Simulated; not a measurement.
In₄BiN₃ as one 8-atom ordering (P-43m) on the zincblende lattice: a relaxation of cell and atoms (PBE). The start is a rough guess from atomic radii.

```yaml
crystal:
  lattice:
    - [5.1546986734, 0.0, 0.0]
    - [0.0, 5.1546986734, 0.0]
    - [0.0, 0.0, 5.1546986734]
  atoms:
    - { symbol: "N", position: [0.5, 0.0, 0.0] }
    - { symbol: In, position: [0.25, 0.75, 0.75] }
    - { symbol: "N", position: [0.0, 0.5, 0.0] }
    - { symbol: In, position: [0.75, 0.25, 0.75] }
    - { symbol: "N", position: [0.0, 0.0, 0.5] }
    - { symbol: In, position: [0.75, 0.75, 0.25] }
    - { symbol: Bi, position: [0.5, 0.5, 0.5] }
    - { symbol: In, position: [0.25, 0.25, 0.25] }
kpoints:
  mp_grid: { grid: [4, 4, 4] }
hamiltonian:
  xc: pbe
scf:
  occupations: { method: fermi_dirac, width: 0.02 }
relax:
  f_tol: 0.005
  cell: {}
```

Some lines of the output have been replaced by numbered gaps.
```
Functional definition: PBE
Crystal: 8 atoms, lattice volume = 136.965 Å³
Basis set: ecut = 420 eV, 2721 PW (Γ)
Bands: 50, of which v1, the nominal top of the filled ones, is band 41 counted from 1 (40 counted from 0)
Symmetry: 24 space group operations
Space group: P-43m (ITA 215)
k-points: 10 of 64 (time reversal used)
relax step 1: F+E_penalty+E_count = -35927.61218324 eV  max|allowed force component| = 6.871e0 eV/Å  Δτ_max = 0.0000 Å  P = +40.379 GPa  Ω = 136.965 Å³
--- Relaxed structure (8 steps of the walk, 8 accepted, 2 SCFs on fresh bases) ---
[1]
```

Q: What stood in the gaps? They hold the relaxed structure.

A:
```
[1]
  F+E_penalty+E_count = -35936.16671081 eV   max|allowed force component| = 1.081e-3 eV/Å
  cell:  # Å, volume = 166.0045 Å³
    - [5.495914, 0.000000, 0.000000]
    - [0.000000, 5.495914, 0.000000]
    - [0.000000, 0.000000, 5.495914]
  atoms:
    - { symbol: N, position: [0.500000, 0.000000, 0.000000] }
    - { symbol: In, position: [0.214920, 0.785080, 0.785080] }
    - { symbol: N, position: [0.000000, 0.500000, 0.000000] }
    - { symbol: In, position: [0.785080, 0.214920, 0.785080] }
    - { symbol: N, position: [0.000000, 0.000000, 0.500000] }
    - { symbol: In, position: [0.785080, 0.785080, 0.214920] }
    - { symbol: Bi, position: [0.500000, 0.500000, 0.500000] }
    - { symbol: In, position: [0.214920, 0.214920, 0.214920] }
```
The trailing digits, and the zero of the energies, depend on the potentials and thresholds.

The walk took 8 steps, besides SCFs solved again on a fresh basis, and changed the volume by +21.2 %. The last SCF, on a fresh basis, lies 1069 meV an atom below the first. At the end: it is cubic, P-43m (No. 215); a = 5.496 Å in the conventional setting, 20.75 Å³ an atom. Around N lie 4 In at 2.29 Å; around In lie 3 N at 2.29 Å and 1 Bi at 2.71 Å; around Bi lie 4 In at 2.71 Å.

Command: `dft run input.yaml --threads 2 --pin off --max-ram 20275MiB --backend cpu --events-out ev --progress --plain --runs-dir out`.

Q: It ran on 2 threads of AMD EPYC 7R13 Processor (Zen 3), with other jobs on the host. About how long did it take, and how much host memory at the peak?

A: About 20 s, with a peak of 0.64 GiB.

Note: simulated data, non-magnetic, for a generated structure that need not be the stable one.

No spin-orbit coupling is included; it can move band edges with weight on the heavy atoms by tenths of an eV.
